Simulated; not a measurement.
An input:

```yaml
crystal:
  lattice:
    - [-4.6137856243, 4.6225979603, 1.9027949991]
    - [4.6225979603, -4.6137856243, 1.9027949991]
    - [2.4242326508, 2.4242326508, -1.8866551895]
  atoms:
    - { symbol: Na, position: [0.0001156605, 0.9998843395, 1.0] }
    - { symbol: Na, position: [0.7498843395, 0.2501156605, 0.5] }
hamiltonian:
  xc: revpbe
  pseudopotentials:
    kind: paw
    paw:
      Na: "pseudopotentials/Na.paw"
basis:
  ecutwfc: 420
  fft_grid_basis: typed
kpoints:
  mp_grid: { grid: [11, 11, 11], shift: [0, 0, 0] }
magnetization:
  spin_polarized: false
scf:
  occupations: { method: fermi_dirac, width: 0.1 }
  lower_state_search: "off"
output:
  stress: true
```

and its output:

```
Engine: dft, x86_64-unknown-linux-gnu
Pseudopotentials: kind: paw
Pseudopotential: Na, paw, valence charge 9, recommended cutoff 420 eV (normal) 
Functional definition: revPBE
  parameter kappa = 1.245
  parameter beta = 0.06672455060314922
  exchange = pbe_x(kappa = kappa, mu = beta*pi^2/3)
  correlation = pbe_c(beta = beta)
Crystal: 2 atoms, lattice volume = 85.365 Å³
Basis set: ecut = 420 eV, 1693 PW (Γ)
Bands: 13, of which v1, the nominal top of the filled ones, is band 9 counted from 1 (8 counted from 0)
Symmetry: 4 space group operations
Space group: C2/c (ITA 15), of the structure as read, at distance tolerance 4.4e-5 Å
k-points: 366 of 1331
Non-local potential: Na, projectors of the file, l = 0: 3, l = 1: 2, l = 2: 1
PAW form: soft (Blöchl's): semilocal exchange-correlation on the pseudo side does not see the compensation charge
PAW frozen core: Na, regenerated for the run's functional, and the local potential with it (the file was generated under x = pbe(κ = 0.804, μ = 0.2195149727645171), c = pbe(β = 0.06672455060314922))
PAW one-centre angular grid: Na, 110 points (default); XC on 64 Gauss nodes
Initial density: superposition of atomic densities (neutral atoms: chi_scale 0, normalization atom), corrected by the library's trained network
Initial wavefunctions: pseudopotential atomic-orbital guess
Functional: x = revpbe(κ = 1.245, μ = 0.2195149727645171), c = pbe(β = 0.06672455060314922)
SCF iter   1: F=—  HF=-2976.743625 eV  |F-HF|=—  |Δ(HF+E_count)|=         —  Δρ=2.13e-3  dr2=1.83e-3  ethr=1.77e-3  ⟨swp⟩=4.2  Hψ=23604  notcnv=0
SCF iter   2: F=—  HF=-2976.742344 eV  |F-HF|=—  |Δ(HF+E_count)|=   1.28e-3  Δρ=5.13e-4  dr2=2.09e-4  ethr=1.02e-5  ⟨swp⟩=2.0  Hψ=10866  notcnv=0
SCF iter   3: F=—  HF=-2976.742485 eV  |F-HF|=—  |Δ(HF+E_count)|=   1.40e-4  Δρ=2.80e-4  dr2=8.02e-5  ethr=1.16e-6  ⟨swp⟩=1.0  Hψ=4758  notcnv=0
SCF iter   4: F=—  HF=-2976.742548 eV  |F-HF|=—  |Δ(HF+E_count)|=   6.38e-5  Δρ=6.02e-5  dr2=6.06e-6  ethr=4.46e-7  ⟨swp⟩=1.8  Hψ=5160  notcnv=0
SCF iter   5: F=—  HF=-2976.742548 eV  |F-HF|=—  |Δ(HF+E_count)|=   5.01e-8  Δρ=1.47e-5  dr2=1.29e-7  ethr=3.36e-8  ⟨swp⟩=2.9  Hψ=7500  notcnv=0
SCF iter   6: F=-2976.742548 eV  HF=-2976.742548 eV  |F-HF|=1.17e-8  |Δ(HF+E_count)|=   1.23e-7  Δρ=3.10e-6  dr2=1.14e-8  ethr=5.56e-10  ⟨swp⟩=3.7  Hψ=13346  notcnv=0
SCF 1 converged in 6 iterations: F = -2976.742548 eV  dr2 = 1.14e-8
SCF converged after 6 iterations
Free energy (F): -2976.742548 eV
Harris-Foulkes:  -2976.742548 eV  (|F-HF|=1.17e-8)
Internal energy: -2976.708023 eV  (E = F + TS)
E sigma→0 (E₀):  -2976.725286 eV
Entropy (-TS):   -0.034525 eV (-17.263 meV/atom)
Fermi energy:    1.290635 eV
--- Per-component energies (eV) ---
  E_band       = -492.595124
  E_kinetic    = 239.888085
  E_local      = -2968.797673  (includes V_loc(G=0)·N_el)
  E_nonlocal   = 229.643894
  E_hartree    = 1091.911945
  E_xc         = -76.923259
  E_vxc        = -98.232646  (∫ρ·V_xc dr)
  E_paw        = -529.576560  (= ΣΔE_a)
  E_vpaw       = -78.919104  (= ΣTr[D̂ρ^β])
  E_aug_tail   = -0.000068  (compensation charges beyond the density's cutoff)
  E_ewald      = -962.818316
  E_core_change = -0.036072  (= ΣΔE_core)
  E_smearing   = -0.034525  (= −TS)
  E_closure    = -0.000000  (closes the sum)
  Σ components = -2976.742548   (vs F -2976.742548, Δ=0.00e0)
--- Stress (GPa, compression-positive) ---
       -0.406669       0.043079      -0.013165
        0.043079      -0.406669      -0.013165
       -0.013165      -0.013165      -0.505400
  P = ⅓ Tr σ = -0.4396 GPa (-4.396 kbar)
```

Time and hardware: the revPBE equation of state behind this (2 atoms in its input) took 4.2 s (wall time) on 2 threads of Intel Xeon 6975P-C (Granite Rapids). The host was shared, so the time is rough. The program was a development build.
